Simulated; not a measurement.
**Settings compared: FeCl2**

input.yaml:

```yaml
crystal:
  lattice:
    - [1.757464, 3.044018, 0.0]
    - [-1.757463, 1.014676, 5.730816]
    - [3.514927, -2.029342, 5.730816]
  atoms:
    - { symbol: Fe, position: [0.0, 0.0, 0.0], spin: 3.5 }
    - { symbol: Fe, position: [0.5, 0.5, 0.5], spin: 3.5 }
    - { symbol: Cl, position: [0.0, 0.5, 0.25] }
    - { symbol: Cl, position: [0.5, 0.0, 0.75] }
    - { symbol: Cl, position: [0.0, 0.5, 0.75] }
    - { symbol: Cl, position: [0.5, 0.0, 0.25] }
kpoints:
  mp_grid: { grid: [5, 4, 3], shift: [0, 0, 0] }
magnetization:
  spin_polarized: true
scf:
  occupations: { method: fermi_dirac }
hamiltonian:
  pseudopotentials: { kind: paw }
  xc: pbe
basis:
  ecutwfc: 420
output:
  forces: true
  stress: true
  eigenvalues: true
```

Run with:

```bash
dft run input.yaml --threads 1 --pin off --max-ram 2560MiB --backend cpu --events-out ev --progress --plain --runs-dir out
```

Origin of the cell: a known structure type with other elements, at an estimated volume, so it need not be a known compound.

The smearing width isn't typed, so it takes its default of 0.1 eV.

Output of this run (shortened):

```
Warning: crystal.lattice misses the space group found at crystal.symmetry.tolerance 1.0e-5 in a digit that the deck types, which is why this is a warning: making the lattice exact moves one o […]
Pseudopotentials: kind: paw
Pseudopotential: Fe, paw, valence charge 16, recommended cutoff 420 eV (normal), Fe.paw
Pseudopotential: Cl, paw, valence charge 7, recommended cutoff 420 eV (normal), Cl.paw
Functional definition: PBE
  exchange = pbe_x(kappa = kappa, mu = beta*pi^2/3)
  correlation = pbe_c(beta = beta)
Crystal: 6 atoms, lattice volume = 122.634 Å³
Basis set: ecut = 420 eV, 2417 PW (Γ), exchange–correlation on 48×90×96 points (8 copies of the dense FFT grid, shifted against one another)
Bands: 41, of which v1, the nominal top of the filled ones, is band 30 counted from 1 (29 counted from 0)
Symmetry: 8 space group operations
Space group: R-3m (ITA 166), of the structure as read, at distance tolerance 5.0e-5 Å
[… 7 lines left out …]
Initial density: superposition of atomic densities (chi_scale 0.1, normalization cell, long waves kept (reshape's long-wave potential 0.22 eV rms))
Starting moments: Σ|m| = 7 μB on 2 of 6 sites
Functional: x = pbe(κ = 0.804, μ = 0.219515), c = pbe(β = 0.066725)
SCF iter   1: F=—  HF=-13285.661959 eV  Δρ=1.47e-1  dr2=6.92e1  dr2_m=2.44e0  M=4.637 μB ∫|m|=4.655 μB
SCF iter   2: F=—  HF=-13284.695239 eV  Δρ=3.86e-2  dr2=6.65e0  dr2_m=8.45e-1  M=7.937 μB ∫|m|=7.939 μB  defer=102
SCF iter   3: F=—  HF=-13283.992012 eV  Δρ=2.64e-2  dr2=3.44e0  dr2_m=4.86e-1  M=7.993 μB ∫|m|=8.000 μB  defer=102
SCF iter   4: F=—  HF=-13283.140086 eV  Δρ=1.16e-2  dr2=3.98e-1  dr2_m=1.93e-2  M=8.000 μB ∫|m|=8.030 μB  defer=102
SCF iter   5: F=—  HF=-13283.172111 eV  Δρ=4.26e-3  dr2=3.52e-2  dr2_m=1.19e-2  M=8.000 μB ∫|m|=8.031 μB  defer=108
[… 3 lines left out …]
SCF iter   9: F=—  HF=-13283.181909 eV  Δρ=2.74e-4  dr2=6.36e-4  dr2_m=6.06e-6  M=8.000 μB ∫|m|=8.031 μB  defer=106
SCF iter  10: F=—  HF=-13283.182119 eV  Δρ=1.36e-4  dr2=1.12e-4  dr2_m=2.92e-6  M=8.000 μB ∫|m|=8.031 μB  defer=106
SCF iter  11: F=—  HF=-13283.182175 eV  Δρ=1.79e-5  dr2=1.09e-6  dr2_m=4.20e-8  M=8.000 μB ∫|m|=8.031 μB  defer=106
SCF iter  12: F=—  HF=-13283.182200 eV  Δρ=6.45e-6  dr2=5.54e-8  dr2_m=1.11e-8  M=8.000 μB ∫|m|=8.031 μB  defer=106
SCF iter  13: F=-13283.182200 eV  HF=-13283.182200 eV  Δρ=4.22e-6  dr2=2.42e-8  dr2_m=3.19e-9  M=8.000 μB ∫|m|=8.031 μB
SCF 1 converged in 13 iterations: F = -13283.182200 eV  dr2 = 2.42e-8
SCF converged after 13 iterations
Magnetization: 8.0000 μB (34.0000 up, 26.0000 down)
Absolute magnetization: 8.0307 μB (∫|ρ↑−ρ↓|, with the PAW one-centre terms)
Spin contamination: 0.0270 ħ² per cell (⟨S²⟩ above its minimum at these occupations)
Per-site moments (μB) at R_I (Å): [(3.491357, 1.024702), (3.491357, 1.024702), (0.159926, 1.024702), (0.159926, 1.024702), (0.159926, 1.024702), (0.159926, 1.024702)]
Free energy (F): -13283.182200 eV
Harris-Foulkes:  -13283.182200 eV  (|F-HF|=9.43e-9)
Internal energy: -13283.017214 eV  (E = F + TS)
E sigma→0 (E₀):  -13283.099707 eV
Entropy (-TS):   -0.164986 eV (-27.498 meV/atom)
Fermi energy:    6.733368 eV
--- Per-component energies (eV) ---
  E_band       = -848.534709
  E_kinetic    = 1323.577489
  E_local      = -8204.094146  (includes V_loc(G=0)·N_el)
  E_nonlocal   = 576.314309
  E_hartree    = 3418.044108
  E_xc         = -655.460505
  E_vxc        = -779.916210  (∫ρ·V_xc dr)
  E_paw        = -5380.371394  (= ΣΔE_a)
  E_vpaw       = -600.520833  (= ΣTr[D̂ρ^β])
  E_aug_tail   = 0.001953  (compensation charges beyond the density's cutoff)
  E_ewald      = -4361.029027
  E_smearing   = -0.164986  (= −TS)
  Σ components = -13283.182200   (vs F -13283.182200, Δ=0.00e0)
[… 2 lines left out …]
  atom   2  Fe    -0.000000     0.000000    -0.000000
  atom   3  Cl     0.002158    -0.001246     0.442102
  atom   4  Cl     0.002158    -0.001246     0.442102
  atom   5  Cl    -0.002158     0.001246    -0.442102
  atom   6  Cl    -0.002158     0.001246    -0.442102
  max |Σ_I F_I| component: 1.11e-16 eV/Å
--- Stress (GPa, compression-positive) ---
        0.143147       0.019780      -0.016812
        0.019780       0.165987       0.009707
       -0.016760       0.009676       0.358575
  P = ⅓ Tr σ = 0.2226 GPa (2.226 kbar)
```

The same input was run again with these changes:

1. `hamiltonian.hubbard` default → { sites: [{ species: Fe, l: d, u_eff: 6.0 }], double_counting: amf }; `scf.algorithm` default → direct_min
2. `scf.occupations.method` fermi_dirac → methfessel_paxton; `scf.occupations.width` default → 0.001
3. `scf.occupations.method` fermi_dirac → methfessel_paxton; `scf.occupations.width` default → 0.025
4. `scf.mixing.preconditioner` default → kerker_dos; `hamiltonian.hubbard` default → { sites: [{ species: Fe, l: d, u_eff: 2.0 }], double_counting: amf }

```
 run          end  SCF iterations  P (GPa)  max force component (eV/Å)  gap on mesh (eV)  moment (μB)  ΔE(σ→0) (meV/atom)
base    converged              13     0.22                       0.442              none         8.00                   0
   1  cut by time              26        –                           –                 –            –                   –
   2    converged              16     0.03                       0.443              none         8.00                0.84
   3    converged              21     0.04                       0.445              none         8.00                0.81
   4    converged              23     1.99                       0.348              0.90         8.00                   –
```

Energies are compared only where functional, datasets, charge and starting cell are the same.

Caveats of the base run: one start, so the magnetic state may not be the lowest; the k mesh is coarse if the cell is a metal.

Time of the base run: 20 s on 1 thread of Arm Neoverse V1, with other jobs on the host, peak memory 0.48 GiB, from the program's own first density.
